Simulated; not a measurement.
Method: DFT PBE, scalar-relativistic, plane waves, PAW. All cells share a 420 eV cutoff and Γ-centred k meshes spaced at most about 0.3 Å⁻¹ (about 0.25 or finer for metals, 2π included). No spin polarisation.

All energies are static (0 K, no zero-point motion).

Question: Order these relaxed structures of Sn3GeTe4 by energy, lowest first, with the energy over the lowest of them.
A.

```xyz
8
Lattice="-3.1607 3.1607 6.3123 3.1607 -3.1607 6.3123 3.1607 3.1607 -6.3123" Properties=species:S:1:pos:R:3 pbc="T T T"
Sn    0.0000    3.1607    3.1562
Sn    3.1607    0.0000    3.1562
Sn    0.0000    0.0000    0.0000
Ge    0.0000    0.0000    6.3123
Te    0.0000    3.1607    0.0000
Te    3.1607    0.0000    0.0000
Te    0.0000    0.0000    3.2570
Te    0.0000    0.0000    9.3676
```

B.

```xyz
8
Lattice="4.4692 2.5803 3.7487 -4.4692 2.5803 3.7487 0.0000 -5.1606 3.7487" Properties=species:S:1:pos:R:3 pbc="T T T"
Sn    2.2321    1.2887    1.9255
Sn   -2.2321    1.2887    1.9255
Sn    0.0000   -2.5774    1.9255
Ge    0.0000    0.0000    5.4209
Te   -2.1548   -1.2441    4.0070
Te    2.1548   -1.2441    4.0070
Te    0.0000    2.4882    4.0070
Te    0.0000    0.0000    0.2182
```

Answer: B (0 meV/atom), A (11 meV/atom). Forms: B R3m; A I4/mmm. Counting Te atoms around Ge and Sn (those within 1.25 times the shortest such distance or 1.15 times the sum of covalent radii, 1.27 where that leaves under three; a plus sign parts nearer from farther groups; the shortest distance is added where it exceeds 1.18 times the sum of covalent radii): B has Sn 6, Ge 3+3; A has Sn 6, Ge 6 from 3.1 Å. Both come from invented guesses.

The k mesh leaves some 4 meV/atom of noise in the energy of each metallic cell. These runs have no spin–orbit coupling, which can matter for Te. Cells relaxed within their symmetry can be saddle points. Some candidate types were left out of the draw beforehand, so a known form may be missing.
